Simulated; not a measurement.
Level of theory: DFT PBE, scalar-relativistic, plane waves, PAW. Settings: cutoff 420 eV, Γ-centred meshes spaced at most about 0.3 Å⁻¹, and about 0.25 Å⁻¹ or finer for metals (2π included), Gaussian smearing. Spin is collinear in cells that carry moments; the others ran without spin or lost their moments.

All energies are static (0 K, no zero-point motion).

Problem. Order these relaxed structures of Ti2Te3Pt by energy, lowest first, with the energy over the lowest of them.
A.
(no moments)
```xyz
6
Lattice="3.8996 0.0000 0.0000 0.0000 3.8996 0.0000 0.0000 0.0000 8.2537" Properties=species:S:1:pos:R:3 pbc="T T T"
Ti    0.0000    1.9498    6.1074
Ti    1.9498    0.0000    2.1463
Te    1.9498    1.9498    0.0000
Te    0.0000    1.9498    3.1192
Te    1.9498    0.0000    5.1345
Pt    0.0000    0.0000    0.0000
```

B.
(no moments)
```xyz
6
Lattice="3.7949 2.1910 3.3389 -3.7949 2.1910 3.3389 0.0000 -4.3819 3.3389" Properties=species:S:1:pos:R:3 pbc="T T T"
Ti    0.0000    0.0000    0.5557
Ti    0.0000    0.0000    7.4154
Te   -1.8548    1.0709    2.3008
Te    0.0000   -2.1418    2.3008
Te    1.8548    1.0709    2.3008
Pt    0.0000    0.0000    5.2113
```

C.
(no moments)
```xyz
6
Lattice="6.1503 0.0000 0.0000 -3.0752 5.3263 0.0000 0.0000 0.0000 4.3321" Properties=species:S:1:pos:R:3 pbc="T T T"
Ti    3.0752    1.7754    4.1926
Ti    0.0000    3.5509    4.1926
Te    1.5376    2.6632    2.0417
Te    3.0752    0.0000    2.0417
Te   -1.5376    2.6632    2.0417
Pt    0.0000    0.0000    3.6572
```

D.
(parallel moments up to 0.7 μB)
```xyz
6
Lattice="7.3683 0.0000 0.0000 -3.6842 6.3812 0.0000 0.0000 0.0000 3.4833" Properties=species:S:1:pos:R:3 pbc="T T T"
Ti    0.0000    4.2541    0.0000
Ti    3.6842    2.1271    0.0000
Te    3.6842    0.0000    1.7416
Te    1.8421    3.1906    1.7416
Te   -1.8421    3.1906    1.7416
Pt    0.0000    0.0000    0.0000
```

Solution. A (0 meV/atom), B (536 meV/atom), D (908 meV/atom), C (920 meV/atom). Forms: A P-4m2; B R3m; D P6/mmm; C P6mm. Counting Te atoms around Pt and Ti (those within 1.25 times the shortest such distance or 1.15 times the sum of covalent radii; a plus sign parts nearer from farther groups; the shortest distance is added where it is long for a bond; a slash parts the counts of unlike sites): A has Ti 7, Pt 4; B has Ti 3/6, Pt 9+3 from 3.6 Å; D has Ti 6, Pt 12 from 4.1 Å; C has Ti 6, Pt 6+6 from 3.5 Å. All come from invented guesses.

The k mesh leaves some 4 meV/atom of noise in the energy of each metallic cell. These runs have no spin–orbit coupling, which can matter for Pt and Te. Another magnetic order may lie lower. Cells relaxed within their symmetry can be saddle points. Some types were kept out of the candidates beforehand, so the set may lack a known form.
